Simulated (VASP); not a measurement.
# CsBr (Fm-3m) in VASP: further runs, part 2 of 2

VASP 6.6.1.

## 3. Relaxation of cell and atoms, PBE

This run uses another cell than the first one, of 50.07 Å³/atom, 0.992 times its volume.

The input, INCAR:

```
SYSTEM = CsBr
ALGO = Fast
EDIFF = 1E-6
EDIFFG = -0.005
ENCUT = 600
GGA = PE
IBRION = 2
ISIF = 3
ISMEAR = -1
LASPH = .TRUE.
LCHARG = .FALSE.
LREAL = .FALSE.
LWAVE = .FALSE.
NELM = 100
NSW = 80
PREC = Accurate
SIGMA = 0.02
```

The input, KPOINTS:

```
k-points
0
G
  6 6 6
  0 0 0
```

The input, POSCAR:

```
CsBr
1.0
    0.0000000000      3.6858290000      3.6858290000
    3.6858290000      0.0000000000      3.6858290000
    3.6858290000      3.6858290000      0.0000000000
Cs Br
1 1
Direct
    0.0000000000      0.0000000000      0.0000000000
    0.5000000000      0.5000000000      0.5000000000
```

Potentials or basis: VASP PAW PBE potentials, release 64 (Cs_sv, Br).

Run with:

```sh
$ cat potpaw_PBE.64/Cs_sv/POTCAR potpaw_PBE.64/Br/POTCAR > POTCAR
$ mpirun -np 1 vasp_std > vasp.out
```

It took 33 s on 1 thread of Intel Xeon 6975P-C (Granite Rapids), shared host; peak memory 0.27 GiB.

Results (log left out):

```
Free energy                            : -6.1049 eV
Relaxed volume                         : 50.53 Å³/atom
Relaxed cell                           : a = 5.228 Å, b = 5.228 Å, c = 5.228 Å, α = 60.00°, β = 60.00°, γ = 60.00°
Space group after relaxing (to 0.05 Å) : Fm-3m (No. 225)
Energy gained by relaxing              : 0.2 meV/atom
Ionic steps                            : 4
Pressure after relaxing                : 0.0 GPa
Band gap on the k mesh                 : 4.26 eV, direct
```

Step by step:
```csv
step,energy change (eV),largest force (eV/Å),pressure (GPa),volume (Å³)
1,0.0000,0.0000,0.11,100.15
2,-0.0003,0.0000,0.03,100.66
3,-0.0003,0.0000,0.03,100.79
4,-0.0003,0.0000,0.00,101.07
```

Final structure:
```
CELL_PARAMETERS angstrom
0.00000 3.69707 3.69707
3.69707 0.00000 3.69707
3.69707 3.69707 0.00000
ATOMIC_POSITIONS crystal
Cs 0.00000 0.00000 0.00000
Br 0.50000 0.50000 0.50000
```

Levels at points of the mesh, in eV from the valence-band top:
```tsv
k point	band 6	band 7	band 8	band 9	band 10	band 11
(0.00, 0.00, 0.00)	0.00	0.00	0.00	4.26	6.45	6.45
(0.50, 0.00, 0.00)	-0.66	-0.32	-0.32	6.62	6.81	8.06
(0.50, 0.50, 0.00)	-0.14	-0.04	-0.04	5.11	6.55	8.06
```

Caveat: spin-orbit coupling is left out, which moves the levels of the heavy elements. Expect the measured gap to be larger: semilocal functionals such as PBE lack the derivative discontinuity.

## 4. Single point, r2SCAN

This run uses another cell than the first one, of 48.91 Å³/atom, 0.969 times its volume.

The input, POSCAR:

```
CsBr
1.0
    0.0000000000      3.6569616483      3.6569616483
    3.6569616483      0.0000000000      3.6569616483
    3.6569616483      3.6569616483      0.0000000000
Cs Br
1 1
Direct
    0.0000000000      0.0000000000      0.0000000000
    0.5000000000      0.5000000000      0.5000000000
```

The input, INCAR.step1:

```
SYSTEM = CsBr
  PREC = Accurate
  ENCUT = 520
  ISMEAR = -1
  SIGMA = 0.02
  LREAL = .FALSE.
  LASPH = .TRUE.
  NELM = 100
  NBANDS = 15
  GGA = PE
  ALGO = Normal
  EDIFF = 1E-4
  LWAVE = .TRUE.
  LCHARG = .FALSE.
```

The input, INCAR.step2:

```
SYSTEM = CsBr
  PREC = Accurate
  ENCUT = 520
  EDIFF = 1E-7
  ISMEAR = -1
  SIGMA = 0.02
  LREAL = .FALSE.
  LASPH = .TRUE.
  NELM = 100
  ALGO = Normal
  ISIF = 2
  LWAVE = .FALSE.
  LCHARG = .FALSE.
  METAGGA = R2SCAN
  LMIXTAU = .TRUE.
  NBANDS = 15
  ISTART = 1
```

The input, KPOINTS:

```
regular mesh
0
G
  6 6 6
  0 0 0
```

Potentials or basis: VASP PAW PBE potentials, release 64 (Cs_sv, Br).

Run with:

```sh
$ cat potpaw_PBE.64/Cs_sv/POTCAR potpaw_PBE.64/Br/POTCAR > POTCAR
$ cp INCAR.step1 INCAR
$ mpirun -np 1 vasp_std > vasp.out
$ cp INCAR.step2 INCAR
$ mpirun -np 1 vasp_std > vasp.out
```

OUTCAR:

```text
SYSTEM = CsBr
   PREC = Accurate
   ENCUT = 520
   EDIFF = 1E-7
   ISMEAR = -1
   LREAL = .FALSE.
   LASPH = .TRUE.
   NELM = 100
   ISIF = 2
   METAGGA = R2SCAN
   ISTART = 1

 ion  position               nearest neighbor table
   1  0.000  0.000  0.000-
   2  0.500  0.500  0.500-

  LATTYP: Found a face centered cubic cell.
 ALAT       =     7.3139232966

  Lattice vectors:

 A1 = (   0.0000000000,   3.6569616483,   3.6569616483)
[... 463 lines left out ...]

------------------------ aborting loop because EDIFF is reached ----------------------------------------

  FORCE on cell =-STRESS in cart. coord.  units (eV):
  Direction    XX          YY          ZZ          XY          YZ          ZX
  --------------------------------------------------------------------------------------
  -------------------------------------------------------------------------------------
  Total        0.0234091      0.0234091      0.0234091      0.0000000      0.0000000     -0.0000000
  in kB        0.3834463      0.3834463      0.3834463      0.0000000      0.0000000     -0.0000000
  external PRESSURE =       0.3834463 kB  Pullay stress =       0.0000000 kB

 VOLUME and BASIS-vectors are now :
 -----------------------------------------------------------------------------
  energy-cutoff  :      520.00
  volume of cell :       97.81
      direct lattice vectors                 reciprocal lattice vectors
     0.000000000  3.656961648  3.656961648    -0.136725525  0.136725525  0.136725525
     3.656961648  0.000000000  3.656961648     0.136725525 -0.136725525  0.136725525
     3.656961648  3.656961648  0.000000000     0.136725525  0.136725525 -0.136725525

 POSITION                                       TOTAL-FORCE (eV/Angst)
 -----------------------------------------------------------------------------------
      0.00000      0.00000      0.00000        -0.000000     -0.000000      0.000000
      3.65696      3.65696      3.65696         0.000000      0.000000     -0.000000
 -----------------------------------------------------------------------------------
    total drift:                                0.000000     -0.000000      0.000000

  FREE ENERGIE OF THE ION-ELECTRON SYSTEM (eV)
  ---------------------------------------------------
  free  energy   TOTEN  =       -42.3144620799 eV

  energy  without entropy=      -42.3144620799  energy(sigma->0) =      -42.31446208
```

OSZICAR.step1:

```text
N       E                     dE             d eps       ncg     rms          rms(c)
DAV:   1     0.961172617979E+02    0.96117E+02   -0.60386E+03   480   0.867E+02
DAV:   2     0.264750325887E+01   -0.93470E+02   -0.84298E+02   696   0.150E+02
DAV:   3    -0.628361412967E+01   -0.89311E+01   -0.88938E+01   613   0.519E+01
DAV:   4    -0.637775321375E+01   -0.94139E-01   -0.94127E-01   564   0.643E+00
DAV:   5    -0.637836690190E+01   -0.61369E-03   -0.61368E-03   627   0.531E-01    0.192E+00
DAV:   6    -0.610800394312E+01    0.27036E+00   -0.31870E-01   578   0.255E+00    0.113E+00
DAV:   7    -0.608384156371E+01    0.24162E-01   -0.15556E-01   585   0.176E+00    0.655E-01
DAV:   8    -0.609910086920E+01   -0.15259E-01   -0.15528E-02   494   0.734E-01    0.116E-01
DAV:   9    -0.610058565059E+01   -0.14848E-02   -0.25767E-03   592   0.254E-01    0.880E-02
DAV:  10    -0.610101351187E+01   -0.42786E-03   -0.46132E-04   486   0.129E-01    0.282E-02
DAV:  11    -0.610102581604E+01   -0.12304E-04   -0.51266E-05   450   0.390E-02
   1 F= -.61010258E+01 E0= -.61010258E+01  d E =-.567473E-11
```

It took 50 s on 1 thread of Intel Xeon 6975P-C (Granite Rapids), shared host; peak memory 0.26 GiB.

What came out:

```yaml
Free_energy: -42.3145 eV
Pressure: 0.0 GPa
Band_gap_on_the_k_mesh: 4.89 eV, direct
```

Caveat: the PAW data sets were made with another functional, which shifts forces and pressure a little; spin-orbit coupling is left out, which moves the levels of the heavy elements. r2SCAN opens gaps a little over a GGA but as a rule still falls short of measured ones.

## 5. Relaxation of cell and atoms, r2SCAN

The input, POSCAR:

```
CsBr
1.0
    0.0000000000      3.6952355608      3.6952355608
    3.6952355608      0.0000000000      3.6952355608
    3.6952355608      3.6952355608      0.0000000000
Cs Br
1 1
Direct
    0.0000000000      0.0000000000      0.0000000000
    0.5000000000      0.5000000000      0.5000000000
```

Changes to INCAR.step1 since step 4:

```diff
@@ -2,3 +2,3 @@
   PREC = Accurate
-  ENCUT = 520
+  ENCUT = 600
   ISMEAR = -1
@@ -8,3 +8,2 @@
   NELM = 100
-  NBANDS = 15
   GGA = PE
```

The input, INCAR.step2:

```
SYSTEM = CsBr
  PREC = Accurate
  ENCUT = 600
  EDIFF = 1E-6
  ISMEAR = -1
  SIGMA = 0.02
  LREAL = .FALSE.
  LASPH = .TRUE.
  NELM = 100
  ALGO = Normal
  ISIF = 3
  LWAVE = .FALSE.
  LCHARG = .FALSE.
  METAGGA = R2SCAN
  LMIXTAU = .TRUE.
  IBRION = 2
  NSW = 80
  EDIFFG = -0.005
  ISTART = 1
```

The input, KPOINTS:

```
Automatic mesh
0
G
  6 6 6
  0 0 0
```

Run with:

```sh
$ cat potpaw_PBE.64/Cs_sv/POTCAR potpaw_PBE.64/Br/POTCAR > POTCAR
$ cp INCAR.step1 INCAR
$ mpirun -np 1 vasp_std > vasp.out
$ cp INCAR.step2 INCAR
$ mpirun -np 1 vasp_std > vasp.out
```

It took 3 min on 1 thread of Intel Xeon 6975P-C (Granite Rapids), shared host; peak memory 0.31 GiB.

The run converged. Its results:

```
Free energy                            : -42.3149 eV
Relaxed volume                         : 49.01 Å³/atom
Relaxed cell                           : a = 5.175 Å, b = 5.175 Å, c = 5.175 Å, α = 60.00°, β = 60.00°, γ = 60.00°
Space group after relaxing (to 0.05 Å) : Fm-3m (No. 225)
Energy gained by relaxing              : 1.4 meV/atom
Ionic steps                            : 4
Pressure after relaxing                : 0.0 GPa
Band gap on the k mesh                 : 4.89 eV, direct
```

Step by step:
```csv
step,energy change (eV),largest force (eV/Å),pressure (GPa),volume (Å³)
1,0.0000,0.0000,-0.31,100.92
2,-0.0021,0.0000,-0.16,99.48
3,-0.0028,0.0000,-0.02,98.18
4,-0.0028,0.0000,0.00,98.03
```

Final structure:
```yaml
crystal:
  lattice:
    - [0.00000, 3.65963, 3.65963]
    - [3.65963, 0.00000, 3.65963]
    - [3.65963, 3.65963, 0.00000]
  atoms:
    - { symbol: Cs, position: [0.00000, 0.00000, 0.00000] }
    - { symbol: Br, position: [0.50000, 0.50000, 0.50000] }
```

Levels at points of the mesh, in eV from the valence-band top:
```csv
k point,band 5,band 6,band 7,band 8,band 9,band 10,band 11,band 12
"(0.00, 0.00, 0.00)",-6.26,0.00,0.00,0.00,4.89,7.01,7.01,7.01
"(0.50, 0.00, 0.00)",-6.27,-0.68,-0.34,-0.34,7.17,7.33,8.78,8.78
"(0.50, 0.50, 0.00)",-6.38,-0.12,-0.03,-0.03,5.49,7.41,8.90,9.03
```

Caveat: the PAW data sets were made with another functional, which shifts forces and pressure a little; spin-orbit coupling is left out, which moves the levels of the heavy elements. r2SCAN opens gaps a little over a GGA but as a rule still falls short of measured ones.

## 6. Summary

| task | level | cell | cutoff (eV) | gap on the mesh (eV) | pressure (GPa) | relaxed volume (Å³/atom) |
| --- | --- | --- | --- | --- | --- | --- |
| single point | PBE | Fm-3m, 50.46 Å³/atom | 520 | 4.26 | 0.0 | - |
| relaxation of cell and atoms | PBE | relaxed | 600 | 4.26 | 0.0 | 50.53 |
| single point | r2SCAN | Fm-3m, 48.91 Å³/atom | 520 | 4.89 | 0.0 | - |
| relaxation of cell and atoms | r2SCAN | relaxed | 600 | 4.89 | 0.0 | 49.01 |

Alike in all rows: potentials or basis VASP PAW PBE potentials, release 64 (Cs_sv, Br); no spin polarisation; k mesh 6 × 6 × 6; smearing fermi-dirac 0.02 eV.

Caveats: spin-orbit coupling is left out, which moves the levels of the heavy elements; the PAW data sets were made with another functional, which shifts forces and pressure a little (some runs).

Total energies depend on the potentials used, so only differences within one code and one set of settings carry meaning.
